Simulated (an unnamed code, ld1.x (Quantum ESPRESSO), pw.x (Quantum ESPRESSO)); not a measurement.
# Ca (Z = 20): does the PAW potential hold in the solid?

ld1.x (Quantum ESPRESSO) 7.5 input, shortened:

```
&input
   title='Ca', zed=20., rel=1, dft='PW', iswitch=3,
   config='[Ar] 3d0 4s1.75 4p0'
 /
 &inputp
   pseudotype=3, lpaw=.true., tm=.true., lloc=-1, rcloc=1.90,
   nlcc=.true., new_core_ps=.true., rcore=1.85,
   which_augfun='BESSEL', rmatch_augfun=1.50
 /
6
3S  1  0   2.00   0.00  1.50  1.90  0.0
4S  2  0   1.75   0.00  1.50  1.90  0.0
3P  2  1   6.00   0.00  1.75  1.80  0.0
4P  3  1   0.00   0.00  1.75  1.80  0.0
3D  3  2   0.00   0.00  2.00  2.55  0.0
3D  3  2   0.00   1.10  2.00  2.55  0.0
 &test
   configts(1)='3s2 3p6 3d0 4s1.75 4p0'
 /
```

Atomic tests: cutoffs needed: 25 Ry and 45 Ry (the cutoffs (Ry, on a coarse ladder) from which the occupation-weighted sum of valence levels, in a spherical-Bessel basis at the reference potential, stays within 10 and 1 mRy of its value at 400 Ry); ghost test: no extra level below or beside the all-electron valence levels (s, p, d, f tested) (spherical-Bessel basis up to 400 Ry, 20 bohr box); largest excitation error: -13 meV (all-electron minus pseudo) for 3s1 3p6 3d0 4s2 4p0, out of 7 test configurations.

Crystal test: sc Ca in pw.x 7.5, no spin, 10³ k-points, Fermi–Dirac smearing 0.01 Ry, cutoffs 55/440 Ry. The reference is all-electron LAPW (unnamed code) with the same functional, mesh and smearing; V0 and B0 come from Birch–Murnaghan fits to the pressures at five volumes. Errors are pseudo minus all-electron; Δ is the rms difference of the E(V) curves that follow from these fits, minima aligned, over ±6 % about the mean V0. Mesh and smearing are coarse, so the numbers serve the comparison and aren't converged zero-temperature values; the lattice is a test structure that the element need not adopt.

All-electron: a0 = 3.374 Å (V0 = 38.40 Å³/atom), B0 = 12.5 GPa.

Question: How far does the potential miss the all-electron equation of state?

Answer: mean pressure error (GPa): -0.07; a0 (Å): 3.367; a0 error (%): -0.18; B0 error (%): -0.1; Δ (meV/atom): 0.6.

```tsv
V (Å³/atom)	P all-electron (GPa)	P pseudo (GPa)
36.722	0.60	0.52
37.689	0.24	0.17
38.655	-0.08	-0.15
39.621	-0.37	-0.43
40.588	-0.63	-0.69
```

Question: At the middle volume, how do free energy and pressure move when the wave cutoff is lowered (ecutrho held at 440 Ry)?

Answer:

```json
{"cutoff (Ry)": "25", "shift of F (meV/atom)": "+87.6", "shift of P (GPa)": "-1.56"}
{"cutoff (Ry)": "33", "shift of F (meV/atom)": "+36.6", "shift of P (GPa)": "-0.24"}
{"cutoff (Ry)": "44", "shift of F (meV/atom)": "+3.6", "shift of P (GPa)": "-0.13"}
```

The run at the middle volume (56 k-points, 13 iterations) took about 22 s on one core of a shared host (Neoverse-V1, 32 threads, 247 GiB, load 61).
